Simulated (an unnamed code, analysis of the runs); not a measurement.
# Conductance against length: (GeH2)2 chain bound directly to the metal, between Au (111) faces with adatoms, and longer members, part 4 of 6

Wanted: G and thermopower along the series, and a fit against length.

unnamed code; DFT PBE, plane waves, PAW; relaxation of a junction, electrodes held but for their tips (the session's first sound run).

So far, transmission at the energy nearest the Fermi level, one spin: step 3 (transmission, 80 atoms, units 2) 0.590; step 6 (transmission, 83 atoms, units 3) 0.519.

**8. Relaxation of the scattering region, 86 atoms, units 4**

This step: DFT PBE, plane waves, PAW; relaxation of a junction, electrodes held but for their tips (unnamed code).

System of this step: (GeH2)4 chain bound directly to the metal, between Au (111) faces with adatoms. The cell holds 86 atoms: 74 Au, 4 Ge and 8 H. Its edges and angles: a = 8.825 Å, b = 8.825 Å, c = 31.277 Å, α = 90.0°, β = 90.0°, γ = 60.0°. Electrodes: Au (111) 3x3 face with an adatom; the apex atoms were set 9.997 Å apart; the free molecule is [GeH3][GeH2][GeH2][GeH3]. Regions: lower lead, 37 atoms (37 Au); bridge, 12 atoms (4 Ge and 8 H); upper lead, 37 atoms (37 Au). The structure is stacked along c, and the current runs across the ab planes.

The bridge and the electrodes' tips relax, while 72 atoms stay at the lead's spacing, so that the ends still repeat as a lead.

Input file input.yaml:

```yaml
crystal:
  lattice:
    - [8.8246926292, 0.0, 0.0]
    - [4.4123463146, 7.6424079975, 0.0]
    - [0.0, 0.0, 31.2766333557]
  atoms:
    - { symbol: Au, position: [0.722222222, 0.722222222, 0.0] }
    - { symbol: Au, position: [0.722222222, 0.055555556, 0.0] }
    - { symbol: Au, position: [0.722222222, 0.388888889, 0.0] }
    - { symbol: Au, position: [0.055555556, 0.722222222, 0.0] }
    - { symbol: Au, position: [0.055555556, 0.055555556, 0.0] }
    - { symbol: Au, position: [0.055555556, 0.388888889, 0.0] }
    - { symbol: Au, position: [0.388888889, 0.722222222, 0.0] }
    - { symbol: Au, position: [0.388888889, 0.055555556, 0.0] }
    - { symbol: Au, position: [0.388888889, 0.388888889, 0.0] }
    - { symbol: Au, position: [0.833333333, 0.833333333, 0.076791421] }
    - { symbol: Au, position: [0.833333333, 0.166666667, 0.076791421] }
    - { symbol: Au, position: [0.833333333, 0.5, 0.076791421] }
    - { symbol: Au, position: [0.166666667, 0.833333333, 0.076791421] }
    - { symbol: Au, position: [0.166666667, 0.166666667, 0.076791421] }
    - { symbol: Au, position: [0.166666667, 0.5, 0.076791421] }
    - { symbol: Au, position: [0.5, 0.833333333, 0.076791421] }
    - { symbol: Au, position: [0.5, 0.166666667, 0.076791421] }
    - { symbol: Au, position: [0.5, 0.5, 0.076791421] }
    - { symbol: Au, position: [0.944444444, 0.944444444, 0.153582842] }
    - { symbol: Au, position: [0.944444444, 0.277777778, 0.153582842] }
    - { symbol: Au, position: [0.944444444, 0.611111111, 0.153582842] }
    - { symbol: Au, position: [0.277777778, 0.944444444, 0.153582842] }
    - { symbol: Au, position: [0.277777778, 0.277777778, 0.153582842] }
    - { symbol: Au, position: [0.277777778, 0.611111111, 0.153582842] }
    - { symbol: Au, position: [0.611111111, 0.944444444, 0.153582842] }
    - { symbol: Au, position: [0.611111111, 0.277777778, 0.153582842] }
    - { symbol: Au, position: [0.611111111, 0.611111111, 0.153582842] }
    - { symbol: Au, position: [0.055555556, 0.055555556, 0.230374263] }
    - { symbol: Au, position: [0.055555556, 0.388888889, 0.230374263] }
    - { symbol: Au, position: [0.055555556, 0.722222222, 0.230374263] }
    - { symbol: Au, position: [0.388888889, 0.055555556, 0.230374263] }
    - { symbol: Au, position: [0.388888889, 0.388888889, 0.230374263] }
    - { symbol: Au, position: [0.388888889, 0.722222222, 0.230374263] }
    - { symbol: Au, position: [0.722222222, 0.055555556, 0.230374263] }
    - { symbol: Au, position: [0.722222222, 0.388888889, 0.230374263] }
    - { symbol: Au, position: [0.722222222, 0.722222222, 0.230374263] }
    - { symbol: Au, position: [0.5, 0.5, 0.301790285] }
    - { symbol: Ge, position: [0.374041488, 0.500000293, 0.37232877] }
    - { symbol: Ge, position: [0.561643886, 0.500034781, 0.427552624] }
    - { symbol: Ge, position: [0.438320319, 0.500035254, 0.495655941] }
    - { symbol: Ge, position: [0.625957466, 0.500000638, 0.550879727] }
    - { symbol: H, position: [0.35666138, 0.334395061, 0.376738396] }
    - { symbol: H, position: [0.191037303, 0.665583266, 0.376734084] }
    - { symbol: H, position: [0.744684025, 0.334276246, 0.423489842] }
    - { symbol: H, position: [0.578887937, 0.665813549, 0.423485508] }
    - { symbol: H, position: [0.421038235, 0.334277046, 0.49971882] }
    - { symbol: H, position: [0.255297903, 0.665814725, 0.499722982] }
    - { symbol: H, position: [0.64338103, 0.665582303, 0.546474133] }
    - { symbol: H, position: [0.808942311, 0.334394738, 0.546469996] }
    - { symbol: Au, position: [0.5, 0.5, 0.621418294] }
    - { symbol: Au, position: [0.277777778, 0.277777778, 0.692834316] }
    - { symbol: Au, position: [0.277777778, 0.611111111, 0.692834316] }
    - { symbol: Au, position: [0.277777778, 0.944444444, 0.692834316] }
    - { symbol: Au, position: [0.611111111, 0.277777778, 0.692834316] }
    - { symbol: Au, position: [0.611111111, 0.611111111, 0.692834316] }
    - { symbol: Au, position: [0.611111111, 0.944444444, 0.692834316] }
    - { symbol: Au, position: [0.944444444, 0.277777778, 0.692834316] }
    - { symbol: Au, position: [0.944444444, 0.611111111, 0.692834316] }
    - { symbol: Au, position: [0.944444444, 0.944444444, 0.692834316] }
    - { symbol: Au, position: [0.388888889, 0.388888889, 0.769625737] }
    - { symbol: Au, position: [0.388888889, 0.722222222, 0.769625737] }
    - { symbol: Au, position: [0.388888889, 0.055555556, 0.769625737] }
    - { symbol: Au, position: [0.722222222, 0.388888889, 0.769625737] }
    - { symbol: Au, position: [0.722222222, 0.722222222, 0.769625737] }
    - { symbol: Au, position: [0.722222222, 0.055555556, 0.769625737] }
    - { symbol: Au, position: [0.055555556, 0.388888889, 0.769625737] }
    - { symbol: Au, position: [0.055555556, 0.722222222, 0.769625737] }
    - { symbol: Au, position: [0.055555556, 0.055555556, 0.769625737] }
    - { symbol: Au, position: [0.5, 0.5, 0.846417158] }
    - { symbol: Au, position: [0.5, 0.833333333, 0.846417158] }
    - { symbol: Au, position: [0.5, 0.166666667, 0.846417158] }
    - { symbol: Au, position: [0.833333333, 0.5, 0.846417158] }
    - { symbol: Au, position: [0.833333333, 0.833333333, 0.846417158] }
    - { symbol: Au, position: [0.833333333, 0.166666667, 0.846417158] }
    - { symbol: Au, position: [0.166666667, 0.5, 0.846417158] }
    - { symbol: Au, position: [0.166666667, 0.833333333, 0.846417158] }
    - { symbol: Au, position: [0.166666667, 0.166666667, 0.846417158] }
    - { symbol: Au, position: [0.611111111, 0.611111111, 0.923208579] }
    - { symbol: Au, position: [0.611111111, 0.944444444, 0.923208579] }
    - { symbol: Au, position: [0.611111111, 0.277777778, 0.923208579] }
    - { symbol: Au, position: [0.944444444, 0.611111111, 0.923208579] }
    - { symbol: Au, position: [0.944444444, 0.944444444, 0.923208579] }
    - { symbol: Au, position: [0.944444444, 0.277777778, 0.923208579] }
    - { symbol: Au, position: [0.277777778, 0.611111111, 0.923208579] }
    - { symbol: Au, position: [0.277777778, 0.944444444, 0.923208579] }
    - { symbol: Au, position: [0.277777778, 0.277777778, 0.923208579] }
kpoints:
  mp_grid: { grid: [2, 2, 1] }
scf:
  occupations: { method: fermi_dirac, width: 0.1 }
hamiltonian:
  xc: pbe
relax:
  constraints:
    - { sites: [0, 1, 2, 3, 4, 5, 6, 7, 8, 9, 10, 11, 12, 13, 14, 15, 16, 17, 18, 19, 20, 21, 22, 23, 24, 25, 26, 27, 28, 29, 30, 31, 32, 33, 34, 35, 50, 51, 52, 53, 54, 55, 56, 57, 58, 59, 60, 61, 62, 63, 64, 65, 66, 67, 68, 69, 70, 71, 72, 73, 74, 75, 76, 77, 78, 79, 80, 81, 82, 83, 84, 85] }
  f_tol: 0.05
  max_steps: 35
```

Started as:

```sh
$ dft run input.yaml --threads 16 --pin off --max-ram 61440MiB --backend cuda --events-out ev --progress --plain --runs-dir out --max-vram 78GiB
```

Numbers of over 12 decimals in the logs are rounded to 6 here.

The program printed:

```text
[...]
Crystal: 86 atoms, lattice volume = 2109.356 Å³
Basis set: ecut = 420 eV, 41259 PW (Γ), exchange–correlation on 120×120×432 points (8 copies of the dense FFT grid, shifted against one another)
Bands: 882, of which v1, the nominal top of the filled ones, is band 735 counted from 1 (734 counted from 0)
Symmetry: 1 space group operations
[...]
k-points: 4
[...]
- { symbol: H, position: [0.584452, 0.663118, 0.423194] }
    - { symbol: H, position: [0.415481, 0.336971, 0.500010] }
    - { symbol: H, position: [0.252406, 0.663129, 0.499997] }
    - { symbol: H, position: [0.649534, 0.662868, 0.547223] }
    - { symbol: H, position: [0.812305, 0.337049, 0.547344] }
[...]
- { symbol: Au, position: [0.944444, 0.277778, 0.923208579] }
    - { symbol: Au, position: [0.277777778, 0.611111, 0.923208579] }
    - { symbol: Au, position: [0.277778, 0.944444, 0.923208579] }
    - { symbol: Au, position: [0.277778, 0.277778, 0.923208579] }
[key lines of the parts left out:]
SCF converged after 6 iterations
```

Elapsed: 6.8 s, on 1 × NVIDIA GB200 with 16 threads of Arm Neoverse V2, shared host; peak memory 1.9 GiB.

The steps of the relaxation:

| step | energy less that of the first step (eV) | largest force component (eV/Å) |
| --- | --- | --- |
| 1 | 0.0000 | 0.5722 |
| 2 | -0.0568 | 0.0886 |
| 3 | -0.0618 | 0.0263 |

The atoms that moved most (Å):

| atom | dx | dy | dz | length |
| --- | --- | --- | --- | --- |
| Ge41 | 0.021 | 0.000 | 0.052 | 0.056 |
| Ge38 | -0.021 | 0.000 | -0.052 | 0.056 |
| H49 | 0.041 | 0.020 | 0.027 | 0.054 |
| H43 | -0.041 | -0.020 | -0.027 | 0.054 |
| H48 | 0.042 | -0.021 | 0.023 | 0.053 |
| H42 | -0.042 | 0.021 | -0.023 | 0.053 |
| H44 | 0.037 | 0.021 | -0.009 | 0.044 |
| H45 | 0.037 | -0.021 | -0.009 | 0.043 |

The largest force component on a free atom ends at 0.026 eV/Å, under the limit of 0.05. The apex atoms end 10.03 Å apart, and their nearest bridge atoms lie at 2.43 Å (Au–Ge) and 2.43 Å (Au–Ge).

**9. Transmission between the leads, 86 atoms, units 4**

This step: DFT PBE, plane waves, PAW; transmission of a junction between electrodes (unnamed code).

The transmission is computed for this geometry in the same way.

input.yaml: that of step 8 with these lines changed.

```diff
@@ -42,16 +42,16 @@
     - { symbol: Au, position: [0.722222222, 0.722222222, 0.230374263] }
-    - { symbol: Au, position: [0.5, 0.5, 0.301790285] }
-    - { symbol: Ge, position: [0.374041488, 0.500000293, 0.37232877] }
-    - { symbol: Ge, position: [0.561643886, 0.500034781, 0.427552624] }
-    - { symbol: Ge, position: [0.438320319, 0.500035254, 0.495655941] }
-    - { symbol: Ge, position: [0.625957466, 0.500000638, 0.550879727] }
-    - { symbol: H, position: [0.35666138, 0.334395061, 0.376738396] }
-    - { symbol: H, position: [0.191037303, 0.665583266, 0.376734084] }
-    - { symbol: H, position: [0.744684025, 0.334276246, 0.423489842] }
-    - { symbol: H, position: [0.578887937, 0.665813549, 0.423485508] }
-    - { symbol: H, position: [0.421038235, 0.334277046, 0.49971882] }
-    - { symbol: H, position: [0.255297903, 0.665814725, 0.499722982] }
-    - { symbol: H, position: [0.64338103, 0.665582303, 0.546474133] }
-    - { symbol: H, position: [0.808942311, 0.334394738, 0.546469996] }
-    - { symbol: Au, position: [0.5, 0.5, 0.621418294] }
+    - { symbol: Au, position: [0.4976224595, 0.4978361921, 0.3013386397] }
+    - { symbol: Ge, position: [0.3716882858, 0.4999580815, 0.3706674612] }
+    - { symbol: Ge, position: [0.5636334841, 0.5000220323, 0.426747407] }
+    - { symbol: Ge, position: [0.4363362187, 0.5000461717, 0.4964605527] }
+    - { symbol: Ge, position: [0.628314746, 0.5000412876, 0.5525413372] }
+    - { symbol: H, position: [0.3505119236, 0.3371075945, 0.3759898842] }
+    - { symbol: H, position: [0.1876800198, 0.6629273263, 0.375860996] }
+    - { symbol: H, position: [0.7475790616, 0.3369601929, 0.4232141972] }
+    - { symbol: H, position: [0.5844515359, 0.6631180978, 0.4231939511] }
+    - { symbol: H, position: [0.4154812677, 0.3369706841, 0.5000098678] }
+    - { symbol: H, position: [0.2524064036, 0.6631288698, 0.4999971613] }
+    - { symbol: H, position: [0.6495341128, 0.6628680166, 0.5472233826] }
+    - { symbol: H, position: [0.8123045807, 0.337049148, 0.5473437387] }
+    - { symbol: Au, position: [0.5023782216, 0.5021635189, 0.6218699159] }
     - { symbol: Au, position: [0.277777778, 0.277777778, 0.692834316] }
@@ -93,3 +93,3 @@
 kpoints:
-  mp_grid: { grid: [2, 2, 1] }
+  mp_grid: { grid: [4, 4, 1] }
 scf:
@@ -98,6 +98,7 @@
   xc: pbe
-relax:
-  constraints:
-    - { sites: [0, 1, 2, 3, 4, 5, 6, 7, 8, 9, 10, 11, 12, 13, 14, 15, 16, 17, 18, 19, 20, 21, 22, 23, 24, 25, 26, 27, 28, 29, 30, 31, 32, 33, 34, 35, 50, 51, 52, 53, 54, 55, 56, 57, 58, 59, 60, 61, 62, 63, 64, 65, 66, 67, 68, 69, 70, 71, 72, 73, 74, 75, 76, 77, 78, 79, 80, 81, 82, 83, 84, 85] }
-  f_tol: 0.05
-  max_steps: 35
+output:
+  transmission: { leads: [[77, 0]], e_range: [-0.7, 0.7], de: 0.035, kmesh: [4, 4] }
+  dos: { projected: true, e_range: [-5, 4] }
+  write_potential: true
+  write_density: true
+  volumetric_format: npy
```

The program printed:

```text
[...]
Crystal: 86 atoms, lattice volume = 2109.356 Å³
Basis set: ecut = 420 eV, 41259 PW (Γ)
Bands: 882, of which v1, the nominal top of the filled ones, is band 735 counted from 1 (734 counted from 0)
Symmetry: 1 space group operations
[...]
k-points: 10 of 16 (time reversal used)
[...]
transmission: 480 of 480 steps passed
[...]
SCF converged after 8 iterations
[...]
--- Transmission ---
  basis      : 595 plane waves across, 48 finite elements along
  points     : 10, standing for a mesh of 4 x 4
  on the GPU : 10 of these points
[...]
filled         : 1.1 meV over the level at which it is neutral
    channels       : 7.687500e0 a spin
[...]
junction   : crystal 0 to crystal 0, -0.50 to 28.37 Å
    transmission   : 3.193659e-1 a spin
[...]
resistance     : 2.5679e-2 Ω µm² beyond half of each lead's own
```

Wall time 3.9 min (1 × NVIDIA GB200 with 16 threads); peak memory 19 GiB.

Transmission, one spin against energy, zero at the Fermi level:

| energy (eV) | transmission, one spin |
| --- | --- |
| -0.700 | 0.821 |
| -0.665 | 0.785 |
| -0.630 | 0.753 |
| -0.595 | 0.721 |
| -0.560 | 0.687 |
| -0.525 | 0.653 |
| -0.490 | 0.619 |
| -0.420 | 0.554 |
| -0.385 | 0.524 |
| -0.350 | 0.495 |
| -0.315 | 0.468 |
| -0.280 | 0.446 |
| -0.245 | 0.425 |
| -0.210 | 0.406 |
| -0.175 | 0.389 |
| -0.140 | 0.377 |
| -0.105 | 0.403 |
| -0.070 | 0.367 |
| -0.035 | 0.337 |
| 0.000 | 0.319 |
| 0.035 | 0.306 |
| 0.070 | 0.296 |
| 0.105 | 0.290 |
| 0.140 | 0.287 |
| 0.175 | 0.285 |
| 0.210 | 0.258 |
| 0.245 | 0.242 |
| 0.280 | 0.224 |
| 0.315 | 0.214 |
| 0.350 | 0.230 |
| 0.385 | 0.378 |
| 0.420 | 0.397 |
| 0.490 | 0.278 |
| 0.525 | 0.448 |
| 0.560 | 0.416 |
| 0.595 | 0.254 |
| 0.630 | 0.190 |
| 0.665 | 0.161 |
| 0.700 | 0.146 |

The conductance is 0.325 G₀. The conductance is 0.62 times that of the last run that gave one. The lead's Hamiltonian steps by 20.0 meV, which the program lets pass, though it counts in the error estimate. The largest term of the program's error estimate is 10 %, from the steps of its leads' Hamiltonians or their offsets.

**10. Landauer integrals, 86 atoms**

This step: Landauer integrals over the computed T(E), interpolated linearly between its energies (analysis of the runs above).

The thermopower is 10.5 μV/K. The Lorenz ratio is 1.02, where the Wiedemann-Franz law gives 1. These values rest on a semilocal level alignment and on the mesh across the current. Moving the level by up to 0.1 eV either way gives 5.6 to 12 μV/K.

[end of part 4 of 6]

[Logs are printed without paths, hosts, clocks, repeated set-up lines and the standing remarks that a program may print on its own settings, such as how far it seeks lower states.]

[Hosts, paths, dates, database ids (printed as entryN), source tags and the programs' standing remarks are cut or masked in the printed files.]
